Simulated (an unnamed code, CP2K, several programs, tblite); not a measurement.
Energy against volume for zincblende CaSe, at fixed shape and fractional coordinates, computed by several methods (PBE and r2SCAN, where shown, with plane waves in the unnamed code); the cell shown is that of r2SCAN. It is cubic, F-43m (No. 216); a = 6.559 Å in the conventional setting, 35.27 Å³ an atom. Ca has 4 Se at 2.84 Å; Se has 4 Ca at 2.84 Å. The calculation is spin-unpolarised, and the structure need not be a phase that has been made. Energies count from each curve's lowest point; fits are third-order Birch-Murnaghan.

```
Ca Se
1.0
     0.00000    3.27956    3.27956
     3.27956    0.00000    3.27956
     3.27956    3.27956    0.00000
Ca Se
1 1
Direct
  0.00000 0.00000 0.00000
  0.25000 0.25000 0.25000
```

light PBE (260 eV, its own mesh), on the shape of the cell shown:
```tsv
V (Å³/atom)	E (meV/atom)
32.452	39.01
33.862	19.80
35.273	0.00
36.684	5.04
38.095	19.94
39.506	38.89
```
The points scatter about a smooth fit, as a low cutoff and a light mesh can make them, so no fit is quoted.

GFN1-xTB (tblite), on the shape of the cell shown, as a cluster of 64 atoms at the zone centre:
```tsv
V (Å³/atom)	E (meV/atom)
31.041	0.00
33.157	32.29
35.273	82.63
37.390	145.19
39.506	215.87
```
This method gives a far smaller gap than DFT in a full basis, or none.
The lowest point is an end point, so the minimum isn't bracketed.

PBE/SZV (CP2K), on the shape of the cell shown:
```
V (Å³/atom)  E (meV/atom)
     31.041        231.99
     33.157        111.48
     35.273         41.04
     37.390          7.15
     39.506          0.00
```
The lowest point is an end point, so the minimum isn't bracketed.

PBE, on the shape of its own relaxed cell:
```
V (Å³/atom)  E (meV/atom)
     33.618         14.30
     34.691          3.35
     35.764          0.00
     36.837          3.20
     37.910         12.05
```
V₀ = 35.75 Å³ an atom and B₀ = 33 GPa.

Question: PBE/DZVP (CP2K), on the shape of the cell shown, gives

| V (Å³/atom) | E (meV/atom) |
| --- | --- |
| 31.041 | 93.69 |
| 33.157 | 27.57 |
| 35.273 | 0.00 |
| 37.390 | 1.27 |
| 39.506 | 24.13 |

What equilibrium volume and bulk modulus follow?

Answer: V₀ = 36.20 Å³ an atom and B₀ = 33 GPa.

Spin-orbit coupling is left out.

Wall times, where recorded: PBE single point in the unnamed code (11 runs, 2 atoms), 0.43 to 1.2 s each on 2 threads. They ran on Arm Neoverse V1. Each time covers all that its run computed. The hosts were shared, so the times are rough. The unnamed code was a development build.
